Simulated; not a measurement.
Consider a crystal of MgF₂ in space group Imm2 (No. 44), with Mg on 2b; F on 4d. The cell of MgF₂ is invented: 3-, 6-connected net, the two elements on its two kinds of vertex.

Theory: DFT PBE, scalar-relativistic, plane waves, PAW. Cutoff 420 eV, Γ-centred mesh, Gaussian smearing, no spin polarisation.

Formation energies are uncorrected and refer to the elements' standard structures at the same level (F₂ as a molecule).

Problem. Predict the relaxed structure.

Solution.

Space group Imm2 (No. 44). a = 3.091 Å, b = 5.081 Å, c = 4.304 Å, α = 90.00°, β = 90.00°, γ = 90.00°
```csv
atom,site,symmetry,x,y,z
Mg,2b,mm2,0.5000,0.0000,0.3540
F,4d,m..,0.5000,0.2574,0.7297
```

Around Mg lie 6 F at 2.05–2.08 Å; F is surrounded by 3 Mg at 2.05–2.08 Å. Another local minimum with the same sites may exist.

Problem. And its energy and gap?

Solution. The energy over the elements is −3.363 eV/atom and the gap on the 10×10×10 mesh of the 3-atom cell is 5.76 eV. It lies below the elements, which doesn't yet make it stable against other compounds or structures.

The last run used Gaussian smearing of 0.02 eV. Kohn–Sham gaps at this level usually fall short of measured ones. A later test with randomly moved atoms came back to the same energy, though modes that don't fit the test's cell weren't probed.

Wall-clock times with 3 atoms in the input, where recorded: PBE single point, 4.3 s; PBE cell relaxation, 96 s. They ran on one thread of Arm Neoverse V2. Launch command: `dft run input.yaml --threads 1 --pin off --max-ram 2560MiB --backend cpu --events-out ev --progress --plain --runs-dir out`. This isn't a like-for-like benchmark. The hosts were shared, so the times are rough. The program was a development build.
